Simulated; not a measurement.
**CdClBr (Janus 2H monolayer): the band gap by level of theory**

All numbers come from an electronic-structure code. The cell comes from a prototype generator: it can be a known phase or a hypothetical one. No magnetic order is allowed.

The cell is CdClBr (Janus 2H monolayer); cell and atoms were relaxed with r2SCAN. The sheet's in-plane cell has a = 3.784 Å, b = 3.784 Å (γ = 120.0°), and its outermost atoms lie 3.34 Å apart along the normal. Around Cd lie 3 Cl at 2.69 Å and 3 Br at 2.81 Å; around Cl lie 3 Cd at 2.69 Å; around Br lie 3 Cd at 2.81 Å.

```xyz
3
Lattice="3.7840 0.0000 0.0000 -1.8920 3.2770 0.0000 0.0000 0.0000 30.2395" Properties=species:S:1:pos:R:3 pbc="T T F"
Cd    0.0000    2.1847    9.0612
Cl    1.8920    1.0923   10.6391
Br    1.8920    1.0923    7.2996
```
The sheet repeats along a and b alone.

Relaxed lattice by functional, symmetry kept:
```csv
functional,k mesh,a (Å),thickness (Å)
PBE,12×12×1,3.831,3.36
r2SCAN,12×12×1,3.784,3.34
PBEsol,12×12×1,3.742,3.32
LDA,12×12×1,3.683,3.29
```

Gaps on the r2SCAN cell, each the least over its mesh and the special points:
```csv
level,k mesh,gap (eV),kind,edges,least direct gap (eV),rough cost
LDA,12×12×1,2.34,direct,Γ,2.34,40 core-seconds
PBE,12×12×1,2.56,direct,Γ,2.56,60 core-seconds
PBE+SOC,12×12×1,2.39,direct,Γ,2.39,4 core-minutes
r2SCAN,12×12×1,3.06,direct,Γ,3.06,100 core-seconds
HSE06,6×6×1,3.68,direct,Γ,3.68,18 core-minutes
PBE0,6×6×1,4.38,direct,Γ,4.38,20 core-minutes
LC-ωPBE,6×6×1 alone,8.75,direct,Γ,8.75,13 core-minutes
Hartree-Fock,6×6×1,10.28,direct,Γ,10.28,18 core-minutes
```
PBE: smearing of 0.02 eV; the others have fixed occupations.
Wave cutoffs: 420 eV, 500 eV (r2SCAN).
A mesh marked alone had no extra points solved.
Costs come from shared machines and give only the order; PBE's includes the band path. The runs had 4 threads of Arm Neoverse N1, on a shared host.

HSE06 gives a direct gap of 3.68 eV at Γ. Spin-orbit coupling changes the PBE gap by -0.172 eV, to 2.39 eV.

r2SCAN covers 45 % of the step from PBE to HSE06, while HSE06 needs about 11 times r2SCAN's rough cost (on a coarser mesh). For gaps to 0.1 eV, spin-orbit coupling (up to 0.17 eV here) has to be included. Among these functionals the gap stays direct.

Only the levels marked +SOC include spin-orbit coupling.

For some runs the program warns that the potential is rough where the density is thin, which bears on empty states near the vacuum.
